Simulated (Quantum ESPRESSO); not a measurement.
# H on top sites of RuAl(110): a series in the coverage, part 2 of 10

What law, if any, do the results for H on top sites of RuAl(110) follow against the coverage?

Quantum ESPRESSO 7.5; plane-wave DFT, PBE, GBRV ultrasoft pseudopotentials.

So far. Step 2 (Relaxing cell and ions of the reference):  The last row is no step: it is a fresh SCF in the final cell with a new plane-wave basis, -0 meV from the row before.

The structure was built from a prototype and need not be the compound's stable phase.

### Step 3. SCF with pw.x of the reference

A bulk run at that cell gives the reference energy and levels.

Input file ref.bulk.in:

```
&control
  prefix = 'ref.bulk'
  outdir = './out'
  pseudo_dir = './pseudo'
  calculation = 'scf'
  tprnfor = .true.
/
&system
  ibrav = 0
  nat = 4
  ntyp = 2
  ecutwfc = 40
  ecutrho = 200
  occupations = 'smearing'
  smearing = 'mv'
  degauss = 0.02
/
&electrons
  conv_thr = 1e-09
  mixing_beta = 0.4
  electron_maxstep = 120
/
ATOMIC_SPECIES
  Ru  101.0700  ru_pbe_v1.2.uspp.F.UPF
  Al  26.9815  al_pbe_v1.uspp.F.UPF
CELL_PARAMETERS angstrom
  3.00398291400000 0.00000000000000 0.00000000000000
  0.00000000000000 4.24680729700000 0.00000000000000
  0.00000000000000 0.00000000000000 4.24680729700000
ATOMIC_POSITIONS crystal
  Ru  0.000000000000 0.000000000000 0.000000000000
  Al  0.500000000000 0.500000000000 0.000000000000
  Ru  0.000000000000 0.500000000000 0.500000000000
  Al  0.500000000000 0.000000000000 0.500000000000
K_POINTS automatic
  14 10 10 0 0 0
```

Started as:

```
$ OMP_NUM_THREADS=1 mpirun -n 16 pw.x -nk 16 -in ref.bulk.in > ref.bulk.out
```

Output:

```text
[banner, memory and clock lines left out]
Program PWSCF v.7.5 starts
[citation notice left out]

[...]
Message from routine setup:
[...]
bravais-lattice index     =            0
     lattice parameter (alat)  =       5.6767  a.u.
     unit-cell volume          =     365.6109 (a.u.)^3
     number of atoms/cell      =            4
     number of atomic types    =            2
     number of electrons       =        38.00
     number of Kohn-Sham states=           23
     kinetic-energy cutoff     =      40.0000  Ry
     charge density cutoff     =     200.0000  Ry
     scf convergence threshold =      1.0E-09
     mixing beta               =       0.4000
     number of iterations used =            8  plain     mixing
     Exchange-correlation= SLA  PW   PBE  PBE
                           (   1   4   3   4   0   0   0)

[...]
PseudoPot. # 1 for Ru read from file:
     ./pseudo/ru_pbe_v1.2.uspp.F.UPF
     Pseudo is Ultrasoft + core correction, Zval = 16.0
     Generated by new atomic code, or converted to UPF format
     Using radial grid of  967 points,  6 beta functions with:
                l(1) =   0
                l(2) =   0
                l(3) =   1
                l(4) =   1
                l(5) =   2
                l(6) =   2
     Q(r) pseudized with  8 coefficients,  rinner =    1.300   1.300   1.300
                                                       1.300   1.300

     PseudoPot. # 2 for Al read from file:
     ./pseudo/al_pbe_v1.uspp.F.UPF
     Pseudo is Ultrasoft + core correction, Zval =  3.0
     Generated by new atomic code, or converted to UPF format
     Using radial grid of  893 points,  3 beta functions with:
                l(1) =   0
                l(2) =   1
                l(3) =   2
     Q(r) pseudized with  8 coefficients,  rinner =    0.900   0.900   0.900
                                                       0.900   0.900

     atomic species   valence    mass     pseudopotential
     Ru               16.00   101.07000     Ru( 1.00)
     Al                3.00    26.98150     Al( 1.00)

     16 Sym. Ops., with inversion, found

[...]
number of k points=   168  Marzari-Vanderbilt smearing, width (Ry)=  0.0200

     Number of k-points >= 100: set verbosity='high' to print them.

     Dense  grid:    17457 G-vectors     FFT dimensions: (  25,  40,  40)

     Smooth grid:    12491 G-vectors     FFT dimensions: (  24,  36,  36)

     Initial potential from superposition of free atoms

     starting charge      35.9950, renormalised to      38.0000

     negative rho (up, down):  1.598E-01 0.000E+00
     Starting wfcs are   34 randomized atomic wfcs

     per-process dynamical memory:    24.9 Mb

     Self-consistent Calculation

     iteration #  1     ecut=    40.00 Ry     beta= 0.40
     Davidson diagonalization with overlap
     ethr =  1.00E-02,  avg # of iterations =  2.5

     negative rho (up, down):  1.596E-01 0.000E+00

     total energy              =    -400.82161736 Ry
     estimated scf accuracy    <       4.27389003 Ry

     iteration #  2     ecut=    40.00 Ry     beta= 0.40
[...]
negative rho (up, down):  1.581E-01 0.000E+00

[...]
total energy              =    -401.95472147 Ry
     estimated scf accuracy    <       0.99227129 Ry

     iteration #  3     ecut=    40.00 Ry     beta= 0.40
[...]
negative rho (up, down):  1.565E-01 0.000E+00

[...]
total energy              =    -402.11362945 Ry
     estimated scf accuracy    <       0.01972068 Ry

     iteration #  4     ecut=    40.00 Ry     beta= 0.40
[...]
negative rho (up, down):  1.570E-01 0.000E+00

[...]
total energy              =    -402.11666257 Ry
     estimated scf accuracy    <       0.00368130 Ry

     iteration #  5     ecut=    40.00 Ry     beta= 0.40
[...]
negative rho (up, down):  1.571E-01 0.000E+00

[...]
total energy              =    -402.11708778 Ry
     estimated scf accuracy    <       0.00209954 Ry

     iteration #  6     ecut=    40.00 Ry     beta= 0.40
[...]
negative rho (up, down):  1.566E-01 0.000E+00

[...]
total energy              =    -402.11709600 Ry
     estimated scf accuracy    <       0.00036820 Ry

[...]
iteration # 10     ecut=    40.00 Ry     beta= 0.40
[...]
negative rho (up, down):  1.564E-01 0.000E+00

[...]
total energy              =    -402.11713960 Ry
     estimated scf accuracy    <       0.00000004 Ry

     iteration # 11     ecut=    40.00 Ry     beta= 0.40
[...]
negative rho (up, down):  1.564E-01 0.000E+00

[...]
total energy              =    -402.11713961 Ry
     estimated scf accuracy    <          9.1E-09 Ry

     iteration # 12     ecut=    40.00 Ry     beta= 0.40
[...]
negative rho (up, down):  1.564E-01 0.000E+00

[...]
total energy              =    -402.11713961 Ry
     estimated scf accuracy    <          2.5E-09 Ry

     iteration # 13     ecut=    40.00 Ry     beta= 0.40
[...]
negative rho (up, down):  1.564E-01 0.000E+00

[...]
End of self-consistent calculation

     Number of k-points >= 100: set verbosity='high' to print the bands.

     the Fermi energy is    15.9877 ev

!    total energy              =    -402.11713961 Ry
     estimated scf accuracy    <          3.8E-12 Ry
     smearing contrib. (-TS)   =       0.00139792 Ry
     internal energy E=F+TS    =    -402.11853753 Ry

     The total energy is F=E-TS. E is the sum of the following terms:
     one-electron contribution =    -140.30772977 Ry
     hartree contribution      =      91.12089011 Ry
     xc contribution           =     -60.83957156 Ry
     ewald contribution        =    -292.09212630 Ry

     convergence has been achieved in  13 iterations

     negative rho (up, down):  1.564E-01 0.000E+00

     Forces acting on atoms (cartesian axes, Ry/au):

     atom    1 type  1   force =     0.00000000    0.00000000    0.00000000
     atom    2 type  2   force =     0.00000000    0.00000000    0.00000000
     atom    3 type  1   force =     0.00000000    0.00000000    0.00000000
     atom    4 type  2   force =     0.00000000    0.00000000    0.00000000

     Total force =     0.000000     Total SCF correction =     0.000000

[...]
```

Wall time 11 s (16 MPI ranks of Arm Neoverse V1, shared host); peak memory 0.96 GiB; 2.8 min of CPU time.

Numbers from this step:

- free energy: -5471.0824 eV

### Step 4. Relaxation with pw.x of the reference

The free molecule gives the reference for adsorption energies.

System of this step: H₂ molecule in a box. The cell holds 2 atoms: 2 H. Its edges and angles: a = 11.000 Å, b = 11.500 Å, c = 13.000 Å, α = 90.0°, β = 90.0°, γ = 90.0°. Vacuum lies along a, b and c.

Input file ref.gas.in:

```
&control
  prefix = 'ref.gas'
  outdir = './out'
  pseudo_dir = './pseudo'
  nstep = 40
  forc_conv_thr = 0.001
  calculation = 'relax'
/
&system
  ibrav = 0
  nat = 2
  ntyp = 1
  ecutwfc = 40
  ecutrho = 200
  occupations = 'smearing'
  smearing = 'gaussian'
  degauss = 0.002
/
&electrons
  conv_thr = 1e-07
  mixing_beta = 0.4
  electron_maxstep = 120
/
&ions
/
ATOMIC_SPECIES
  H   1.0080  h_pbe_v1.4.uspp.F.UPF
CELL_PARAMETERS angstrom
  11.00000000000000 0.00000000000000 0.00000000000000
  0.00000000000000 11.50000000000000 0.00000000000000
  0.00000000000000 0.00000000000000 13.00000000000000
ATOMIC_POSITIONS crystal
  H   0.500000000000 0.500000000000 0.471153846154
  H   0.500000000000 0.500000000000 0.528846153846
K_POINTS automatic
  1 1 1 0 0 0
```

Started as:

```
$ OMP_NUM_THREADS=1 mpirun -n 16 pw.x -nk 1 -in ref.gas.in > ref.gas.out
```

Output:

```text
[banner, memory and clock lines left out]
Program PWSCF v.7.5 starts

          URL

     Message from routine setup:
     using ibrav=0 with symmetry is DISCOURAGED, use correct ibrav instead

     bravais-lattice index     =            0
     lattice parameter (alat)  =      20.7870  a.u.
     unit-cell volume          =   11097.6361 (a.u.)^3
     number of atoms/cell      =            2
     number of atomic types    =            1
     number of electrons       =         2.00
     number of Kohn-Sham states=            5
     kinetic-energy cutoff     =      40.0000  Ry
     charge density cutoff     =     200.0000  Ry
     scf convergence threshold =      1.0E-07
     mixing beta               =       0.4000
     number of iterations used =            8  plain     mixing
     energy convergence thresh.=      1.0E-04
     force convergence thresh. =      1.0E-03
     Exchange-correlation=  SLA  PW   PBX  PBC
                           (   1   4   3   4   0   0   0)
     nstep                     =           40

     celldm(1)=  20.786987  celldm(2)=   0.000000  celldm(3)=   0.000000
     celldm(4)=   0.000000  celldm(5)=   0.000000  celldm(6)=   0.000000

     crystal axes: (cart. coord. in units of alat)
               a(1) = (   1.000000   0.000000   0.000000 )
               a(2) = (   0.000000   1.045455   0.000000 )
               a(3) = (   0.000000   0.000000   1.181818 )

     reciprocal axes: (cart. coord. in units 2 pi/alat)
               b(1) = (  1.000000  0.000000  0.000000 )
               b(2) = (  0.000000  0.956522  0.000000 )
               b(3) = (  0.000000  0.000000  0.846154 )

     PseudoPot. # 1 for H  read from file:
     ./pseudo/h_pbe_v1.4.uspp.F.UPF
     Pseudo is Ultrasoft, Zval =  1.0
     Generated by new atomic code, or converted to UPF format
     Using radial grid of  615 points,  2 beta functions with:
                l(1) =   0
                l(2) =   0
     Q(r) pseudized with  8 coefficients,  rinner =    0.700

     atomic species   valence    mass     pseudopotential
     H                 1.00     1.00800     H ( 1.00)

      8 Sym. Ops., with inversion, found

   Cartesian axes

     site n.     atom                  positions (alat units)
         1        H      tau(   1) = (   0.5000000   0.5227273   0.5568182  )
         2        H      tau(   2) = (   0.5000000   0.5227273   0.6250000  )

     number of k points=     1  Gaussian smearing, width (Ry)=  0.0020
                       cart. coord. in units 2pi/alat
        k(    1) = (   0.0000000   0.0000000   0.0000000), wk =   2.0000000

     Dense  grid:   530123 G-vectors     FFT dimensions: (  96, 100, 120)

     Smooth grid:   379275 G-vectors     FFT dimensions: (  90,  90, 100)

     Initial potential from superposition of free atoms

     starting charge       2.0000, renormalised to       2.0000

     negative rho (up, down):  3.734E-04 0.000E+00
     Starting wfcs are    2 randomized atomic wfcs +    3 random wfcs

     per-process dynamical memory:    21.4 Mb

     Self-consistent Calculation

     iteration #  1     ecut=    40.00 Ry     beta= 0.40
     Davidson diagonalization with overlap
     ethr =  1.00E-02,  avg # of iterations =  7.0

     negative rho (up, down):  6.838E-04 0.000E+00

     total energy              =      -2.33997634 Ry
     estimated scf accuracy    <       0.11156298 Ry

     iteration #  2     ecut=    40.00 Ry     beta= 0.40
     Davidson diagonalization with overlap
     ethr =  5.58E-03,  avg # of iterations =  1.0

     negative rho (up, down):  9.467E-04 0.000E+00

     total energy              =      -2.32678332 Ry
     estimated scf accuracy    <       0.02747960 Ry

     iteration #  3     ecut=    40.00 Ry     beta= 0.40
     Davidson diagonalization with overlap
     ethr =  1.37E-03,  avg # of iterations =  2.0

     negative rho (up, down):  1.041E-03 0.000E+00

     total energy              =      -2.33005095 Ry
     estimated scf accuracy    <       0.00009308 Ry

     iteration #  4     ecut=    40.00 Ry     beta= 0.40
     Davidson diagonalization with overlap
     c_bands:  3 eigenvalues not converged
     ethr =  4.65E-06,  avg # of iterations = 20.0

     negative rho (up, down):  1.119E-03 0.000E+00

     total energy              =      -2.33004472 Ry
     estimated scf accuracy    <       0.00008326 Ry

     iteration #  5     ecut=    40.00 Ry     beta= 0.40
     Davidson diagonalization with overlap
     c_bands:  1 eigenvalues not converged
     ethr =  4.16E-06,  avg # of iterations = 20.0

     negative rho (up, down):  1.200E-03 0.000E+00

     End of self-consistent calculation

          k = 0.0000 0.0000 0.0000 ( 47391 PWs)   bands (ev):

   -10.3212  -0.2758   0.1841   0.6302   0.7317

     the Fermi energy is    -4.7948 ev

!    total energy              =      -2.33005442 Ry
     estimated scf accuracy    <       0.00000007 Ry
     smearing contrib. (-TS)   =      -0.00000000 Ry
     internal energy E=F+TS    =      -2.33005442 Ry

     The total energy is F=E-TS. E is the sum of the following terms:
     one-electron contribution =      -3.97240809 Ry
     hartree contribution      =       2.10899166 Ry
     xc contribution           =      -1.37333088 Ry
     ewald contribution        =       0.90669289 Ry

     convergence has been achieved in   5 iterations

     Forces acting on atoms (cartesian axes, Ry/au):

     atom    1 type  1   force =     0.00000000    0.00000000   -0.01656851
     atom    2 type  1   force =     0.00000000    0.00000000    0.01656851

     Total force =     0.023431     Total SCF correction =     0.000076

     BFGS Geometry Optimization
     Energy error            =      5.5E-04 Ry
     Gradient error          =      1.7E-02 Ry/Bohr

     number of scf cycles    =   1
     number of bfgs steps    =   0

     energy             new  =      -2.3300544213 Ry

     new trust radius        =       0.0165685131 bohr
     new conv_thr            =       0.0000001000 Ry

ATOMIC_POSITIONS (crystal)
H                0.5000000000        0.5000000000        0.4704794093
H                0.5000000000        0.5000000000        0.5295205907

     XML data file
     NEW-OLD atomic charge density approx. for the potential

     negative rho (up, down):  1.193E-03 0.000E+00

     per-process dynamical memory:    33.6 Mb

     Self-consistent Calculation

     iteration #  1     ecut=    40.00 Ry     beta= 0.40
     Davidson diagonalization with overlap
     c_bands:  1 eigenvalues not converged
     ethr =  1.00E-06,  avg # of iterations = 20.0

     negative rho (up, down):  1.181E-03 0.000E+00

     total energy              =      -2.33019166 Ry
     estimated scf accuracy    <       0.00007782 Ry

     iteration #  2     ecut=    40.00 Ry     beta= 0.40
     Davidson diagonalization with overlap
     ethr =  3.89E-06,  avg # of iterations = 12.0

     negative rho (up, down):  1.176E-03 0.000E+00

     total energy              =      -2.33018665 Ry
     estimated scf accuracy    <       0.00001832 Ry

     iteration #  3     ecut=    40.00 Ry     beta= 0.40
     Davidson diagonalization with overlap
     ethr =  9.16E-07,  avg # of iterations =  2.0

     negative rho (up, down):  1.175E-03 0.000E+00

     total energy              =      -2.33018869 Ry
     estimated scf accuracy    <       0.00000016 Ry

     iteration #  4     ecut=    40.00 Ry     beta= 0.40
     Davidson diagonalization with overlap
     ethr =  8.03E-09,  avg # of iterations =  2.0

     negative rho (up, down):  1.172E-03 0.000E+00

     End of self-consistent calculation

          k = 0.0000 0.0000 0.0000 ( 47391 PWs)   bands (ev):

   -10.2388  -0.2785   0.1441   0.6271   0.6751

     the Fermi energy is    -4.7819 ev

!    total energy              =      -2.33018871 Ry
     estimated scf accuracy    <       0.00000002 Ry
     smearing contrib. (-TS)   =      -0.00000000 Ry
     internal energy E=F+TS    =      -2.33018871 Ry

     The total energy is F=E-TS. E is the sum of the following terms:
     one-electron contribution =      -3.92809960 Ry
     hartree contribution      =       2.08615276 Ry
     xc contribution           =      -1.36271632 Ry
     ewald contribution        =       0.87447445 Ry

     convergence has been achieved in   4 iterations

     Forces acting on atoms (cartesian axes, Ry/au):

     atom    1 type  1   force =     0.00000000    0.00000000    0.00803632
     atom    2 type  1   force =     0.00000000    0.00000000   -0.00803632

     Total force =     0.011365     Total SCF correction =     0.000039
     Energy error            =      1.3E-04 Ry
     Gradient error          =      8.0E-03 Ry/Bohr

     number of scf cycles    =   2
     number of bfgs steps    =   1

     energy             old  =      -2.3300544213 Ry
     energy             new  =      -2.3301887063 Ry

     CASE: energy            _new < energy            _old

     new trust radius        =       0.0054115350 bohr
     new conv_thr            =       0.0000000013 Ry

ATOMIC_POSITIONS (crystal)
H                0.5000000000        0.5000000000        0.4706996909
H                0.5000000000        0.5000000000        0.5293003091

     XML data file
     NEW-OLD atomic charge density approx. for the potential

     negative rho (up, down):  1.173E-03 0.000E+00

     per-process dynamical memory:    35.9 Mb

     Self-consistent Calculation

     iteration #  1     ecut=    40.00 Ry     beta= 0.40
     Davidson diagonalization with overlap
     ethr =  1.00E-06,  avg # of iterations =  2.0

     negative rho (up, down):  1.177E-03 0.000E+00

     total energy              =      -2.33023453 Ry
     estimated scf accuracy    <       0.00000816 Ry

     iteration #  2     ecut=    40.00 Ry     beta= 0.40
     Davidson diagonalization with overlap
     ethr =  4.08E-07,  avg # of iterations =  1.0

     negative rho (up, down):  1.179E-03 0.000E+00

     total energy              =      -2.33023381 Ry
     estimated scf accuracy    <       0.00000212 Ry

     iteration #  3     ecut=    40.00 Ry     beta= 0.40
     Davidson diagonalization with overlap
     ethr =  1.06E-07,  avg # of iterations =  2.0

     negative rho (up, down):  1.180E-03 0.000E+00

     total energy              =      -2.33023410 Ry
     estimated scf accuracy    <       0.00000003 Ry

     iteration #  4     ecut=    40.00 Ry     beta= 0.40
     Davidson diagonalization with overlap
     ethr =  1.32E-09,  avg # of iterations =  2.0

     negative rho (up, down):  1.181E-03 0.000E+00

     total energy              =      -2.33023410 Ry
     estimated scf accuracy    <       0.00000004 Ry

     iteration #  5     ecut=    40.00 Ry     beta= 0.40
     Davidson diagonalization with overlap
     ethr =  1.32E-09,  avg # of iterations =  2.0

     negative rho (up, down):  1.182E-03 0.000E+00

     End of self-consistent calculation

          k = 0.0000 0.0000 0.0000 ( 47391 PWs)   bands (ev):

   -10.2668  -0.2786   0.1570   0.6265   0.6760

     the Fermi energy is    -4.7954 ev

!    total energy              =      -2.33023409 Ry
     estimated scf accuracy    <          2.0E-11 Ry
     smearing contrib. (-TS)   =      -0.00000000 Ry
     internal energy E=F+TS    =      -2.33023409 Ry

     The total energy is F=E-TS. E is the sum of the following terms:
     one-electron contribution =      -3.94251665 Ry
     hartree contribution      =       2.09364958 Ry
     xc contribution           =      -1.36620125 Ry
     ewald contribution        =       0.88483422 Ry

     convergence has been achieved in   5 iterations

     Forces acting on atoms (cartesian axes, Ry/au):

     atom    1 type  1   force =     0.00000000    0.00000000    0.00030169
     atom    2 type  1   force =     0.00000000    0.00000000   -0.00030169

     Total force =     0.000427     Total SCF correction =     0.000001
     Energy error            =      4.5E-05 Ry
     Gradient error          =      3.0E-04 Ry/Bohr

     bfgs converged in   3 scf cycles and   2 bfgs steps
     (criteria: energy <  1.0E-04 Ry, force <  1.0E-03 Ry/Bohr)

     End of BFGS Geometry Optimization

     Final energy             =      -2.3302340898 Ry

     File ./out/ref.gas.bfgs deleted, as requested
Begin final coordinates

ATOMIC_POSITIONS (crystal)
H                0.5000000000        0.5000000000        0.4706996909
H                0.5000000000        0.5000000000        0.5293003091
End final coordinates

     XML data file, charge density, pseudopotentials, collected wavefunctions

                                        0.00s GPU  (     110 calls)
```

It took 2.4 s on 16 MPI ranks; peak memory 1.2 GiB.

The steps of the relaxation:

```
step  energy less that of the first step (eV)  largest force (eV/Å)
   1                                   0.0000                0.4260
   2                                  -0.0018                0.2066
   3                                  -0.0024                0.0078
```

The relaxed structure:

```
H
1.0
    11.00000    0.00000    0.00000
     0.00000   11.50000    0.00000
     0.00000    0.00000   13.00000
H
2
Direct
  0.50000 0.50000 0.47070
  0.50000 0.50000 0.52930
```

The relaxation lowers the energy by 1 meV an atom.

This step gave:

- free energy: -31.70 eV
- Fermi energy: -4.795 eV

(Continued in part 3 of 10.)

[Logs are printed without paths, hosts, clocks, repeated set-up lines and the standing remarks that a program may print on its own settings, such as how far it seeks lower states.]

[Hosts, paths, dates, database ids (printed as entryN), source tags and the programs' standing remarks are cut or masked in the printed files.]

[Maps of the electrostatic potential energy from the unnamed code leave out the sawtooth potential of an applied field or a dipole correction, so their vacuum need not be flat; planar profiles and work functions include it.]
